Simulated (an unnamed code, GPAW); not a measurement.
# Ballistic transport through a Rh chain with one N atom in line, from relaxation to T(E)

How well does a Rh chain with one N atom in line conduct once its atoms have relaxed, and how much do cheaper levels lose?

Method: unnamed-code plane waves; relaxation of the junction with the lead ends held; PAW set soft_1, in the first sound run; inputs show where later runs differ, in GPAW 26.7.0 and the unnamed code.

Most raw output is cut from this account.

## Step 1: The starting structure

The cell holds 17 atoms: 16 Rh and 1 N. Cell: a = 9.000 Å, b = 9.000 Å, c = 37.983 Å, α = 90.0°, β = 90.0°, γ = 90.0°. Regions: left lead, 8 atoms (8 Rh); channel, 1 atom (1 N); right lead, 8 atoms (8 Rh). Vacuum lies along a and b. The structure is stacked along c, and the current runs across the ab planes.

## Step 2: Relaxation

Transmission follows bond lengths closely, so the atoms between the held lead ends are relaxed first, from a slightly shaken start that lets symmetry break.

Input file input.yaml:

```yaml
crystal:
  lattice:
    - [9.0, 0.0, 0.0]
    - [0.0, 9.0, 0.0]
    - [0.0, 0.0, 37.9832]
  atoms:
    - { symbol: Rh, position: [0.5, 0.5, 0.0302765433] }
    - { symbol: Rh, position: [0.5, 0.5, 0.0908296299] }
    - { symbol: Rh, position: [0.5, 0.5, 0.1513827166] }
    - { symbol: Rh, position: [0.5, 0.5, 0.2119358032] }
    - { symbol: Rh, position: [0.5, 0.5, 0.2724888898] }
    - { symbol: Rh, position: [0.5, 0.5, 0.3330419765] }
    - { symbol: Rh, position: [0.5036708748, 0.5011281043, 0.3931685812] }
    - { symbol: Rh, position: [0.4957991938, 0.4936845958, 0.4541628707] }
    - { symbol: "N", position: [0.4972981097, 0.4970928135, 0.4998246834] }
    - { symbol: Rh, position: [0.4998271799, 0.4924107239, 0.5465825522] }
    - { symbol: Rh, position: [0.493243848, 0.506198747, 0.6068713811] }
    - { symbol: Rh, position: [0.5, 0.5, 0.6669580235] }
    - { symbol: Rh, position: [0.5, 0.5, 0.7275111102] }
    - { symbol: Rh, position: [0.5, 0.5, 0.7880641968] }
    - { symbol: Rh, position: [0.5, 0.5, 0.8486172834] }
    - { symbol: Rh, position: [0.5, 0.5, 0.9091703701] }
    - { symbol: Rh, position: [0.5, 0.5, 0.9697234567] }
kpoints:
  mp_grid: { grid: [1, 1, 2] }
hamiltonian:
  xc: pbe
  pseudopotentials: { kind: paw, paw: { folder: soft_1 } }
scf:
  occupations: { method: fermi_dirac, width: 0.1 }
relax:
  f_tol: 0.03
  max_steps: 80
  constraints: [{ sites: [0, 1, 2, 3, 4, 5, 11, 12, 13, 14, 15, 16] }]
```

Started as:

```
$ dft run input.yaml --threads 4 --pin off --max-ram 8192MiB --backend cpu --events-out ev --progress --plain --runs-dir out
```

Wall time 86 s (4 threads of Intel Xeon Platinum 8375C at 2.90GHz (Ice Lake), shared host); peak memory 4.7 GiB; 5.5 min of CPU time.

This run has no spin polarisation although its electron count is odd.

Relaxation path:

| step | energy less that of the first step (eV) | largest force component (eV/Å) |
| --- | --- | --- |
| 1 | 0.0000 | 0.7635 |
| 2 | -0.0381 | 0.5704 |
| 3 | -0.1984 | 0.6597 |
| 4 | -0.3256 | 0.7199 |
| 5 | -0.4305 | 0.7045 |
| 6 | -0.4737 | 0.1802 |
| 7 | -0.4766 | 0.0828 |
| 8 | -0.4783 | 0.0142 |

The atoms that moved most (Å):

```
atom      dx      dy      dz  length
 Rh7   0.481   0.050  -0.035   0.485
Rh11  -0.349   0.245   0.030   0.427
Rh10   0.341  -0.152  -0.092   0.384
 Rh8  -0.374   0.027   0.048   0.378
  N9   0.018   0.025   0.000   0.031
```

Numbers from this step:

| Item | Value |
| --- | --- |
| free energy | -102779.5635 eV |
| smearing term TS | 1.490 eV |
| symmetry operations | 1 |

The relaxation lowered the energy of the cell by 0.478 eV.

## Step 3: Plane waves, PBE

Plane waves give the reference curve, free of the bias of atom-centred orbitals.

This step: unnamed-code plane waves; Landauer transmission by layers, zero bias; PAW set soft_1 (unnamed code).

Input file input.yaml:

```yaml
crystal:
  lattice:
    - [9.0, 0.0, 0.0]
    - [0.0, 9.0, 0.0]
    - [0.0, 0.0, 37.9832]
  atoms:
    - { symbol: Rh, position: [0.5, 0.5, 0.0302765433] }
    - { symbol: Rh, position: [0.5, 0.5, 0.0908296299] }
    - { symbol: Rh, position: [0.5, 0.5, 0.1513827166] }
    - { symbol: Rh, position: [0.5, 0.5, 0.2119358032] }
    - { symbol: Rh, position: [0.5, 0.5, 0.2724888898] }
    - { symbol: Rh, position: [0.5, 0.5, 0.3330419765] }
    - { symbol: Rh, position: [0.5571076266, 0.5066952977, 0.3922519886] }
    - { symbol: Rh, position: [0.454278853, 0.4966992305, 0.455438162] }
    - { symbol: "N", position: [0.4993466299, 0.4998524024, 0.4998130979] }
    - { symbol: Rh, position: [0.5377086616, 0.4755177364, 0.5441702436] }
    - { symbol: Rh, position: [0.4544453954, 0.5333749541, 0.6076682492] }
    - { symbol: Rh, position: [0.5, 0.5, 0.6669580235] }
    - { symbol: Rh, position: [0.5, 0.5, 0.7275111102] }
    - { symbol: Rh, position: [0.5, 0.5, 0.7880641968] }
    - { symbol: Rh, position: [0.5, 0.5, 0.8486172834] }
    - { symbol: Rh, position: [0.5, 0.5, 0.9091703701] }
    - { symbol: Rh, position: [0.5, 0.5, 0.9697234567] }
kpoints:
  mp_grid: { grid: [1, 1, 2] }
hamiltonian:
  xc: pbe
  pseudopotentials: { kind: paw, paw: { folder: soft_1 } }
scf:
  occupations: { method: fermi_dirac, width: 0.1 }
output:
  transmission:
    leads: [[0, 1]]
    e_range: [-2, 2]
    de: 0.025
    kmesh: [1, 1]
    reduced_basis: true
  write_potential: true
  write_density: true
  volumetric_format: npy
  elf: true
```

Run time: 1.9 min. Hardware: 4 threads; peak memory 4.7 GiB; 5.3 min of CPU time.

This step gave:

| Property | Result |
| --- | --- |
| free energy | -102779.5637 eV |
| lead level | 0 eV from the Fermi level |
| transmission at the Fermi level (one spin) | 1.107 |
| open channels of the lead at the Fermi level (one spin) | 4 |
| step of the potential along the lead | 5 meV |
| offset of the lead | 0 Å |
| filling of the lead less its bulk value, in size | 70 meV |
| conductance | 1.148 G₀ |

One spin. The transmission, zone mean by energy, zero at the Fermi level:

```
energy (eV)  transmission, zone mean
     -2.000                     1.44
     -1.900                     1.76
     -1.800                     1.89
     -1.700                     1.94
     -1.600                     2.05
     -1.500                     2.28
     -1.400                     2.47
     -1.350                     2.49
     -1.300                     2.47
     -1.200                     2.30
     -1.100                     2.20
     -1.000                     2.02
     -0.900                     1.39
     -0.800                     1.01
     -0.700                    0.923
     -0.600                     1.07
     -0.500                     1.28
     -0.400                     1.74
     -0.300                     2.21
     -0.275                     2.22
     -0.200                     2.06
     -0.100                     1.85
      0.000                     1.11
      0.100                     1.07
      0.200                     1.07
      0.300                     1.08
      0.400                     1.10
      0.500                     1.13
      0.600                     1.18
      0.700                     1.22
      0.800                     1.24
      0.900                     1.13
      1.000                    0.742
      1.100                    0.408
      1.200                    0.358
      1.300                    0.775
      1.400                    0.951
      1.500                    0.995
      1.575                    1.000
      1.600                    0.999
      1.700                    0.985
      1.800                    0.964
      1.900                    0.939
      2.000                    0.915
```

One spin. The open channels, zone mean by energy, zero at the Fermi level:

```csv
energy (eV),"open channels, zone mean"
-2.000,3
-1.900,3
-1.800,3
-1.700,3
-1.600,3
-1.500,3
-1.400,3
-1.300,3
-1.200,5
-1.100,5
-1.000,5
-0.900,5
-0.800,6
-0.700,6
-0.600,6
-0.500,6
-0.400,6
-0.300,6
-0.200,6
-0.100,6
0.000,4
0.100,4
0.200,4
0.300,4
0.400,4
0.500,4
0.600,4
0.700,4
0.800,4
0.900,4
1.000,3
1.100,3
1.200,1
1.300,1
1.400,1
1.500,1
1.600,1
1.700,1
1.800,1
1.900,1
2.000,1
```

Crystal 0, spin -, k parallel (0, 0); distinct values, listed up to 1.5 1/Å. Table of Im kz of the slowest decaying states by energy, zero at the Fermi level:

```
energy (eV)  decay 1 (Å⁻¹)  decay 2 (Å⁻¹)  decay 3 (Å⁻¹)  decay 4 (Å⁻¹)
    -2.0000          0.594          0.687          0.687           1.31
    -1.7500          0.523          0.572          0.573           1.29
    -1.5000          0.415          0.416          0.440           1.26
    -1.2500         0.0383         0.0462          0.338           1.24
    -1.0000          0.185           1.21           1.21           1.25
    -0.7500           1.18           1.18           1.22           1.33
    -0.5000           1.15           1.15           1.20           1.31
    -0.2500           1.13           1.17           1.28           1.42
     0.0000          0.223          0.223           1.10           1.14
     0.2500          0.421          0.421           1.07           1.07
     0.5000          0.536          0.536           1.04           1.04
     0.7500          0.620           1.01           1.05           1.17
     1.0000         0.0600          0.685          0.685          0.981
     1.2500         0.0676         0.0685          0.204          0.739
     1.5000          0.133          0.134          0.280          0.784
     1.7500          0.165          0.166          0.336          0.823
     2.0000          0.181          0.181          0.382          0.856
```

Crystal 0, spin -, k parallel (0, 0). Re kz of states that move upwards against energy, zero at the Fermi level:

| energy (eV) | channel 1 (Å⁻¹) | channel 2 (Å⁻¹) | channel 3 (Å⁻¹) | channel 4 (Å⁻¹) | channel 5 (Å⁻¹) | channel 6 (Å⁻¹) |
| --- | --- | --- | --- | --- | --- | --- |
| -2.0000 | -0.719 | -0.719 | 0.678 | - | - | - |
| -1.7500 | -0.667 | -0.667 | 0.710 | - | - | - |
| -1.5000 | -0.617 | -0.617 | 0.741 | - | - | - |
| -1.2500 | -0.569 | -0.569 | 0.774 | - | - | - |
| -1.0000 | -0.522 | -0.522 | 0.436 | 0.436 | 0.808 | - |
| -0.7500 | -0.475 | -0.475 | 0.212 | 0.643 | 0.643 | 0.844 |
| -0.5000 | -0.429 | -0.429 | 0.352 | 0.832 | 0.832 | 0.883 |
| -0.2500 | -0.383 | -0.382 | 0.448 | 0.925 | 1.05 | 1.05 |
| 0.0000 | -0.336 | -0.335 | 0.525 | 0.972 | - | - |
| 0.2500 | -0.287 | -0.287 | 0.590 | 1.03 | - | - |
| 0.5000 | -0.236 | -0.236 | 0.647 | 1.09 | - | - |
| 0.7500 | -0.180 | -0.179 | 0.696 | 1.18 | - | - |
| 1.0000 | -0.110 | -0.110 | 0.740 | - | - | - |
| 1.2500 | 0.780 | - | - | - | - | - |
| 1.5000 | 0.816 | - | - | - | - | - |
| 1.7500 | 0.849 | - | - | - | - | - |
| 2.0000 | 0.880 | - | - | - | - | - |

The electrostatic potential energy of an electron (with the applied field's), less the Fermi level, planar mean oscillates, so the rows of the table below give means over windows of 2.23 Å about each position, cut where the curve ends. Its first 14 maxima inside the range that stand out by 2 % of the span (Å: eV): 2.4: 4.88, 4.6: 4.88, 7.0: 4.87, 9.2: 4.88, 11.4: 4.83, 13.8: 4.77, 16.0: 4.65, 18.4: 4.59, 19.6: 4.60, 22.0: 4.66, 24.2: 4.77, 26.6: 4.83, 28.8: 4.88, 31.0: 4.87. Its first 14 minima: 1.2: 3.07, 3.4: 3.07, 5.8: 3.06, 8.0: 3.07, 10.4: 3.04, 12.6: 2.99, 15.0: 2.94, 17.4: 2.85, 19.0: 4.13, 20.6: 2.84, 23.0: 2.94, 25.4: 3.00, 27.6: 3.04, 30.0: 3.07.

Table of electrostatic potential energy of an electron (with the applied field's), less the Fermi level, planar mean by z; means over each step:

```
z (Å)  electrostatic potential energy of an electron (with the applied field's), less the Fermi level, planar mean (eV)
 1.11                                                                                                              3.96
 3.34                                                                                                              3.96
 5.57                                                                                                              3.95
 7.80                                                                                                              3.96
10.03                                                                                                              3.94
12.26                                                                                                              3.91
14.49                                                                                                              3.83
16.72                                                                                                              3.77
18.95                                                                                                              4.32
21.18                                                                                                              3.76
23.41                                                                                                              3.83
25.64                                                                                                              3.90
27.87                                                                                                              3.94
30.10                                                                                                              3.96
32.33                                                                                                              3.95
34.56                                                                                                              3.96
36.79                                                                                                              3.93
```

The valence density, planar mean oscillates, so the rows of the table below give means over windows of 2.23 Å about each position, cut where the curve ends. Its first 14 maxima inside the range that stand out by 2 % of the span (Å: e/Å³): 1.2: 0.198, 3.4: 0.198, 5.8: 0.198, 8.0: 0.198, 10.4: 0.199, 12.6: 0.198, 14.8: 0.196, 17.4: 0.197, 19.0: 0.0593, 20.6: 0.198, 23.1: 0.195, 25.4: 0.198, 27.6: 0.199, 30.0: 0.198. Its first 14 minima: 2.4: 0.0224, 4.6: 0.0219, 7.0: 0.0223, 9.2: 0.0219, 11.6: 0.0225, 13.8: 0.0235, 16.2: 0.0175, 18.2: 0.0332, 19.7: 0.0333, 21.8: 0.0172, 24.2: 0.0234, 26.4: 0.0225, 28.8: 0.0219, 31.0: 0.0223.

Table of valence density, planar mean by z; means over each step:

```
z (Å)  valence density, planar mean (e/Å³)
 1.11                               0.0934
 3.34                               0.0934
 5.57                               0.0933
 7.80                               0.0933
10.03                               0.0930
12.26                               0.0929
14.49                               0.0939
16.72                               0.0888
18.95                               0.0475
21.18                               0.0895
23.41                               0.0939
25.64                               0.0931
27.87                               0.0932
30.10                               0.0934
32.33                               0.0934
34.56                               0.0934
36.79                               0.0959
```

Electrostatic potential energy in the ca plane at fractional y = 0.497, with atoms of Rh and N within 0.2 Å of it. With pseudopotentials it is smooth inside the atoms' cores, unlike the true potential.

Ten even steps from '0' (-69 eV) to '9' (2 eV), each cell a mean:
```
99999999999999999999999999999999999999999999
99999999999999999999999999999999999999999999
99999999999999999999999999999999999999999999
99999999999999999999999999999999999999999999
99999999999999999999999999999999999999999999
99999999999999999999999999999999999999999999
99999999999999999999999999999999999999999999
99999999999988899999999999999999999999999999
99999999999853468999999999987678999999999999
65789865688610038999999988862125899999998656
10268620158500027986678744640003798777885101
00047400037620148852126511451003886324773000
00158400048865578730004522674346883001674000
33578743479999999730005777898789984002687434
88899988899999999863247999999999997435899888
99999999999999999988789999999999999888999999
99999999999999999999999999999999999999999999
99999999999999999999999999999999999999999999
99999999999999999999999999999999999999999999
99999999999999999999999999999999999999999999
99999999999999999999999999999999999999999999
99999999999999999999999999999999999999999999
99999999999999999999999999999999999999999999
99999999999999999999999999999999999999999999
```
Columns run along c (16.0 Å, from fractional 0.27 to 0.69 of the cell; values clipped at the 3rd and 97th percentile), rows up along a (9.0 Å). Atoms in or near the plane, at fractional coordinates: Rh at (0.27, 0.50), Rh at (0.33, 0.50), Rh at (0.39, 0.56), Rh at (0.46, 0.45), N at (0.50, 0.50), Rh at (0.54, 0.54), Rh at (0.67, 0.50).

Valence density in the ca plane at fractional y = 0.497, with atoms of Rh and N within 0.2 Å of it. It is the smooth field of the valence electrons, not physical close to the nuclei.

Ten steps, logarithmic in the rise over the least value, from '0' (0 e/Å³) to '9' (13 e/Å³), each cell a mean:
```
00000000000000000000000000000000000000000000
00000000000000000000000000000000000000000000
00000000000000000000000000000000000000000000
00000000000000000000000000000000000000000000
00000000000000000000000000000000000000000000
00000000000000000000000000000000000000000000
00000000000011100000000000000000000000000000
00000000001123221000000000011211000000000000
22211122212357642100000111124542100000011222
55432345533589973212222233347875211221123555
88743578854589974235543466568996323444235888
99864699974578863358875677668986335776446999
99853689863356543379986666546764336898546898
77633467642222222369985454323432236897534676
33321233321111111247764222111111124675322333
11110111100000000123432100000000012332111111
00000000000000000001110000000000000111000000
00000000000000000000000000000000000000000000
00000000000000000000000000000000000000000000
00000000000000000000000000000000000000000000
00000000000000000000000000000000000000000000
00000000000000000000000000000000000000000000
00000000000000000000000000000000000000000000
00000000000000000000000000000000000000000000
```
Columns run along c (16.0 Å, from fractional 0.27 to 0.69 of the cell), rows up along a (9.0 Å). Atoms in or near the plane, at fractional coordinates: Rh at (0.27, 0.50), Rh at (0.33, 0.50), Rh at (0.39, 0.56), Rh at (0.46, 0.45), N at (0.50, 0.50), Rh at (0.54, 0.54), Rh at (0.67, 0.50).

ELF in the ca plane at fractional y = 0.497, with atoms of Rh and N within 0.2 Å of it. It is the smooth field of the valence electrons, not physical close to the nuclei.

Values, 13 rows by 16 columns, each cell a mean:
```
0.00 0.00 0.00 0.00 0.01 0.01 0.00 0.00 0.00 0.00 0.00 0.00 0.00 0.00 0.00 0.00
0.02 0.01 0.01 0.02 0.03 0.03 0.01 0.00 0.00 0.01 0.02 0.01 0.01 0.01 0.01 0.02
0.06 0.05 0.06 0.05 0.09 0.08 0.04 0.02 0.01 0.03 0.06 0.05 0.04 0.04 0.05 0.06
0.12 0.14 0.14 0.13 0.17 0.14 0.08 0.07 0.04 0.07 0.15 0.10 0.11 0.13 0.12 0.12
0.22 0.21 0.22 0.21 0.38 0.36 0.18 0.18 0.27 0.27 0.35 0.19 0.23 0.22 0.20 0.22
0.56 0.29 0.52 0.36 0.57 0.58 0.27 0.33 0.57 0.58 0.61 0.40 0.31 0.29 0.30 0.56
0.70 0.35 0.66 0.45 0.44 0.47 0.35 0.65 0.53 0.52 0.54 0.39 0.44 0.56 0.38 0.70
0.45 0.26 0.42 0.29 0.25 0.30 0.29 0.65 0.46 0.61 0.25 0.27 0.39 0.55 0.28 0.44
0.18 0.21 0.18 0.16 0.20 0.21 0.12 0.31 0.17 0.20 0.14 0.18 0.18 0.26 0.20 0.19
0.11 0.12 0.11 0.09 0.09 0.08 0.06 0.12 0.07 0.03 0.05 0.07 0.10 0.13 0.12 0.11
0.04 0.04 0.04 0.03 0.02 0.03 0.03 0.04 0.02 0.01 0.01 0.02 0.05 0.07 0.05 0.04
0.01 0.01 0.01 0.01 0.01 0.01 0.01 0.01 0.01 0.00 0.00 0.01 0.02 0.02 0.01 0.01
0.00 0.00 0.00 0.00 0.00 0.00 0.00 0.00 0.00 0.00 0.00 0.00 0.00 0.01 0.00 0.00
```
Columns run along c (16.0 Å, from fractional 0.27 to 0.69 of the cell), rows up along a (9.0 Å). Atoms in or near the plane, at fractional coordinates: Rh at (0.27, 0.50), Rh at (0.33, 0.50), Rh at (0.39, 0.56), Rh at (0.46, 0.45), N at (0.50, 0.50), Rh at (0.54, 0.54), Rh at (0.67, 0.50).

The largest of the program's own error estimates on the conductance is 26 %. T at the Fermi level is 1.11 of 4 open channels a spin.

[end of part 1 of 3]

[Logs are printed without paths, hosts, clocks, repeated set-up lines and the standing remarks that a program may print on its own settings, such as how far it seeks lower states.]

[Hosts, paths, dates, database ids (printed as entryN), source tags and the programs' standing remarks are cut or masked in the printed files.]
